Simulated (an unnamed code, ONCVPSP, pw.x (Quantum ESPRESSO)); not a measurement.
What a changed setting does to a pw.x run (bcc Li)

Potential: optimised norm-conserving Vanderbilt (ONCV), ONCVPSP 4.0.1, PBEsol; core none, reference 1s2 2s1; waves: 1s+2s: rc 1.15 bohr, ncon 4, nbas 7, qcut 9.4 1/bohr, 2 projectors; p scattering state at 0.19 Ha: rc 1.05 bohr, ncon 5, nbas 9, qcut 8 1/bohr, 2 projectors, debl 3 Ha; d scattering state at 0.12 Ha: rc 0.90 bohr, ncon 5, nbas 9, qcut 10.1 1/bohr, 2 projectors, debl 0.4 Ha; local part: polynomial inside 0.65 bohr (lpopt 5, dvloc0 0 Ha); core correction: none.

The reference run (k-mesh 13³, cutoffs 100/400 Ry, Fermi–Dirac 0.01 Ry, mixing_beta 0.4, conv_thr 1e-9, no spin) gives -0.05 GPa at 20.347 Å³/atom, where all-electron LAPW gives -0.06 GPa. This run, with its own iteration cap, changes ecutwfc (ecutrho with it) to 3, a wrong or extreme entry chosen on purpose.

```
&control
  calculation='scf', prefix='x', pseudo_dir='./', outdir='./tmp', tstress=.true., disk_io='none'
/
&system
  ibrav=0, nat=1, ntyp=1, ecutwfc=3, ecutrho=12, nbnd=8,
  occupations='smearing', smearing='fd', degauss=0.01
/
&electrons
  conv_thr=1e-09, mixing_beta=0.4, electron_maxstep=70
/
ATOMIC_SPECIES
Li 1.0 Li.UPF
CELL_PARAMETERS angstrom
  -1.71980866 1.71980866 1.71980866
  1.71980866 -1.71980866 1.71980866
  1.71980866 1.71980866 -1.71980866
ATOMIC_POSITIONS crystal
Li 0.0000 0.0000 0.0000
K_POINTS automatic
13 13 13 0 0 0
```

```bash
pw.x < Li.scf.in > Li.scf.out
```

How does the run end?

It stops with "memory_report: more bands than PWs!".

```
Message from routine setup:
     using ibrav=0 with symmetry is DISCOURAGED, use correct ibrav instead
     lattice parameter (alat)  =       5.6291  a.u.
     unit-cell volume          =     137.3084 (a.u.)^3
     number of electrons       =         3.00
     number of Kohn-Sham states=            8
     kinetic-energy cutoff     =       3.0000  Ry
     charge density cutoff     =      12.0000  Ry
     scf convergence threshold =      1.0E-09
     Exchange-correlation= PBESOL
     number of k points=    84  Fermi-Dirac smearing, width (Ry)=  0.0100
     Error in routine memory_report (1):
     more bands than PWs!
```

The run took about 0.6 s on one core of a shared host (Intel(R) Xeon(R) 6975P-C, 192 threads, 1512 GiB, load 49).

The version of Quantum ESPRESSO was 7.5.
